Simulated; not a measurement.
# Structure search: one Cd₅O₂ candidate

Theory: DFT PBE, scalar-relativistic, plane waves, PAW. Cutoff 420 eV, Gaussian smearing, Γ-centred meshes. Cell and atoms relax first on a coarse mesh, the cell is then made exact in the group found at 0.06 to 0.08 Å, and last on a converged mesh; the steps can't lower the symmetry of their start. No spin polarisation.

This trial cell of Cd₅O₂ was written down by chemical analogy (P-3m1, No. 164). Its size is a guess.

```cif
data_structure
_symmetry_space_group_name_H-M 'P-3m1'
_symmetry_Int_Tables_number 164
_cell_length_a 3.2500
_cell_length_b 3.2500
_cell_length_c 14.4000
_cell_angle_alpha 90.000
_cell_angle_beta 90.000
_cell_angle_gamma 120.000
_cell_volume 131.72
loop_
_atom_site_label
_atom_site_type_symbol
_atom_site_symmetry_multiplicity
_atom_site_Wyckoff_symbol
_atom_site_fract_x
_atom_site_fract_y
_atom_site_fract_z
_atom_site_occupancy
Cd1 Cd 1 a 0.00000 0.00000 0.00000 1
Cd2 Cd 2 d 0.33333 0.66667 0.18000 1
Cd3 Cd 2 d 0.66667 0.33333 0.39000 1
O1 O 2 d 0.33333 0.66667 0.91000 1
```

Energies over the elements count from the elements' standard structures at the same level (O₂ as a molecule), with no fitted energy shifts.

Task: Which structure results?

Result: The symmetry stays P-3m1 (No. 164). The volume per atom shrinks by 5.5 %, from 18.8 to 17.8 Å³. The shortest distance goes from 2.28 Å (Cd–O) to 2.39 Å (Cd–O). The ratio c/a of the conventional cell changes by a factor of 0.86. Conventional cell: a = 3.357 Å, c = 12.757 Å. Around Cd on a site of symmetry -3m lie 6 O at 2.39 Å and 12 Cd at 3.36–3.41 Å; Cd on a site of symmetry 3m has 3 O at 2.40 Å, 3 Cd at 3.08 Å and 9 Cd at 3.36–3.41 Å; around Cd on a second site of symmetry 3m lie 6 Cd at 3.06–3.08 Å, 6 Cd at 3.36 Å and 1 O at 3.80 Å; O is surrounded by 6 Cd at 2.39–2.40 Å, 9 O at 3.36–3.39 Å and 1 Cd at 3.80 Å.

```xyz
7
Lattice="3.3575 0.0000 0.0000 -1.6787 2.9077 0.0000 0.0000 0.0000 12.7565" Properties=species:S:1:pos:R:3 pbc="T T T"
Cd    0.0000    0.0000    0.0000
Cd    0.0000    1.9384    2.8045
Cd    1.6787    0.9692    9.9520
Cd    1.6787    0.9692    5.1928
Cd    0.0000    1.9384    7.5637
O     0.0000    1.9384   11.3655
O     1.6787    0.9692    1.3910
```

Task: How does it come out in energy, and is it a metal?

Result:

| Item | Value |
| --- | --- |
| Formation energy | −0.52 eV/atom |
| Gap on the 12×12×4 mesh of the 7-atom cell | 0 eV (a metal) |

Whether it is stable depends on the other phases of the system, which aren't compared here.

The last run used Gaussian smearing of 0.10 eV. A later test with randomly moved atoms came back to the same energy, though modes that don't fit the test's cell weren't probed.

Wall-clock times with 7 atoms in the input, where recorded: PBE single point (2 runs), 10 to 11 s each; PBE cell relaxation (2 runs), 34 to 72 s each. They ran on one thread of Intel Xeon 6975P-C (Granite Rapids). Launch command: `dft run input.yaml --threads 1 --pin off --max-ram 2560MiB --backend cpu --events-out ev --progress --plain --runs-dir out`. The times give a sense of scale, and aren't a controlled comparison. The hosts were shared, and the program was a development build.
